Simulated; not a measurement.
Level of theory: DFT PBE, scalar-relativistic, plane waves, PAW. All cells share a 420 eV cutoff and Γ-centred k meshes spaced about 0.3 Å⁻¹ or finer (0.25 for metals, 2π included). No spin polarisation in the final relaxations.

Temperature and zero-point effects are left out. All come from trial cells, and lower structures may exist.

Problem. Order these relaxed structures of Ag₂PdS₂ by energy, lowest first, with the energy over the lowest of them.
A. Space group P-3m1 (No. 164), trigonal, a = 3.451 Å, c = 8.880 Å. Ag has 3 S at 2.83 Å and 3 Ag at 2.85 Å; Pd is surrounded by 6 S at 2.44 Å; S is surrounded by 3 Pd at 2.44 Å and 3 Ag at 2.83 Å.
B. Space group Immm (No. 71), orthorhombic, a = 3.404 Å, b = 6.844 Å, c = 7.844 Å. Ag is surrounded by 6 S at 2.87–2.94 Å, 2 Pd at 2.95 Å and 1 Ag at 3.03 Å; Pd is surrounded by 4 S at 2.39 Å and 4 Ag at 2.95 Å; S has 2 Pd at 2.39 Å and 6 Ag at 2.87–2.94 Å.
C. Space group I-4m2 (No. 119), tetragonal, a = 4.985 Å, c = 8.762 Å. Ag on its first site is surrounded by 4 S at 2.50 Å; around Ag on its second site lie 2 S at 2.39 Å; Pd is surrounded by 4 S at 2.50 Å; around S lie 3 Ag at 2.39–2.50 Å and 2 Pd at 2.50 Å.
D. Space group Pnnm (No. 58), orthorhombic, a = 5.204 Å, b = 10.702 Å, c = 3.492 Å. Ag is surrounded by 3 S at 2.55–2.68 Å, 1 Pd at 2.84 Å, 1 Ag at 2.86 Å and 1 Pd at 3.09 Å; around Pd lie 4 S at 2.37 Å, 2 Ag at 2.84 Å and 2 Ag at 3.09 Å; S has 2 Pd at 2.37 Å and 3 Ag at 2.55–2.68 Å.

Solution. D (0 meV/atom), B (81 meV/atom), A (112 meV/atom), C (125 meV/atom). Forms: D Pnnm; B Immm; A P-3m1; C I-4m2. Counting S atoms around Ag and Pd (those within 1.25 times the shortest such distance or 1.15 times the sum of covalent radii; a slash parts the counts of unlike sites): D has Ag 3, Pd 4; B has Ag 6, Pd 4; A has Ag 3, Pd 6; C has Ag 2/4, Pd 4.

The k mesh leaves some 4 meV/atom of noise in the energy of each metallic cell. With atoms moved at random, Pnnm came back. Without a clear test, and held by symmetry: Immm, P-3m1 and I-4m2.

Some structure types and database cells were kept out of the candidates from the start, so a known form may be missing.

Run times: 8 of the runs behind this (PBE cell relaxation; inputs of 5 to 10 atoms) needed 36 s to 3.5 min of wall time each (median 98 s), on one thread of Intel Xeon Platinum 8488C (Sapphire Rapids). Launch command: `dft run input.yaml --threads 1 --pin off --max-ram 2560MiB --backend cpu --events-out ev --progress --plain --runs-dir out`. The hosts were shared, so the times are rough. The program was a development build.
